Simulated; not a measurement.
Slab of hcp Zr (0001), 4 layers

The slab is cut from the hcp crystal, the stable phase, as relaxed on PAW files (21.79 Å³/atom), with 16 Å of vacuum and a dipole correction:

```xyz
4
Lattice="3.1436 0.0000 0.0000 -1.5718 2.7224 0.0000 0.0000 0.0000 23.6400" Properties=species:S:1:pos:R:3 pbc="T T T"
Zr    2.3577    0.4537    8.0000
Zr   -0.7859    2.2687   10.5467
Zr    2.3577    0.4537   13.0933
Zr   -0.7859    2.2687   15.6400
```

Level of theory: DFT with LDA, scalar-relativistic, in the program; a Γ-centred 15×15×1 k mesh, Fermi–Dirac smearing of 0.1 eV, no spin polarisation. LAPW: all electrons, basis error target 1 meV/atom; PAW: frozen-core files, cutoff 420 eV.

The bulk energy comes from a cell in the slab's orientation on a 15×15×8 mesh. The surface energy is (E(slab) − N·E(bulk))/2A at zero smearing, the mean of both faces; thin slabs carry quantum-size effects.

The PAW files were made under PBE.

Task: As cut, the LAPW slab lies 2.054 eV above 4 atoms of bulk. What surface energy is that?

Result: Over two faces of 8.56 Å² it is 120.0 meV/Å², and times 16.02 J/m² per eV/Å² that gives γ = 1.922 J/m².

Task: What do relaxation and the other method give, and what work function comes out?

Result: 

```csv
method,γ as cut (J/m²),γ relaxed (J/m²),Φ as cut (eV),Φ relaxed (eV)
LAPW,1.922,1.848,4.47,4.45
PAW,1.923,1.848,4.47,4.45
```

Task: How do the spacings between the planes relax?

Result: From the bottom face up: d12 -5.3 % of 2.547 Å, d23 +3.0 % of 2.547 Å, d34 -5.3 % of 2.547 Å.

Task: What changes if relativity is switched off, at the same positions?

Result: LAPW then gives: no gap, work function 4.41 eV.

Task: A 3d core hole is made on one atom of each kind in every 1×1 cell (PAW hole dataset, neutral cell, valence without spin). What does it cost by layer?

Result: layer 1 178.04 eV, layer 2 177.76 eV. Shifts between layers mean more than the absolute values, and a whole layer of holes screens otherwise than one hole.

Task: In the relaxed 1×1 cell, replace the outer, then the middle Zr by Nb, which changes a whole layer. What shift does this Z+1 picture give?

Result: E(outer) − E(middle) = +0.32 eV by LAPW and +0.32 eV by PAW; a positive value puts the surface line at higher binding energy.

Timing: 12 timed runs behind this (inputs of 2 to 4 atoms) took 3 to 69 s of wall time each (median 32 s), on one thread of Intel Xeon 6975P-C (Granite Rapids). Launch command: `dft run input.yaml --threads 1 --pin off --max-ram 3584MiB --backend cpu --events-out ev --progress --plain --runs-dir out`. The hosts were shared with other jobs. The program was a development build.
